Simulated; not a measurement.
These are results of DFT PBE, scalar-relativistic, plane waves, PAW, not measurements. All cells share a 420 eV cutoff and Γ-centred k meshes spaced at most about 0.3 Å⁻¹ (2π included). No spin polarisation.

These are static total energies at zero pressure.

Two relaxed structures of ScGa₂N₃:

A.

```
Sc Ga N
1.0
    -1.56367    1.56367    6.39912
     1.56367   -1.56367    6.39912
     1.56367    1.56367   -6.39912
Sc Ga N
1 2 3
Direct
  0.00000 0.00000 0.00000
  0.66925 0.66925 0.00000
  0.33075 0.33075 0.00000
  0.82783 0.82783 0.00000
  0.50000 0.50000 0.00000
  0.17217 0.17217 0.00000
```

B.

```
Sc Ga N
1.0
     3.09835    0.00000    0.00000
    -1.54917    2.68325    0.00000
     0.00000    0.00000    7.45315
Sc Ga N
1 2 3
Cartesian
  0.0000 0.0000 0.0000
  0.0000 1.7888 4.9565
  1.5492 0.8944 2.4967
  1.5492 0.8944 6.1553
  0.0000 0.0000 3.7266
  0.0000 1.7888 1.2979
```

Problem. Which arrangement of the elements on these sites is preferred, and by what margin?

Solution. B is lower, by 9 meV/atom. The two share one framework of sites and differ in which element sits where. A has Sc and Ga ordered on rock salt sites, space group I4/mmm (No. 139), 10.4 Å³/atom and a gap of 0.97 eV on its mesh; B has Sc and Ga ordered on rock salt sites, space group P-3m1 (No. 164), 10.3 Å³/atom and a gap of 1.36 eV. Counting N atoms around Ga and Sc (those within 1.25 times the shortest such distance or 1.15 times the sum of covalent radii, 1.27 where that leaves under three), A and B both have Sc 6, Ga 6. Both come from invented guesses. Shaken at random and relaxed again, B came back. The lowest form computed isn't among them: it has Sc and Ga ordered on zinc blende sites, space group I-4m2 (No. 119), 12.7 Å³/atom and lies 178 meV/atom below the best shown.

Kohn–Sham gaps at this level usually fall short of measured ones. Cells without such a test can be saddle points.
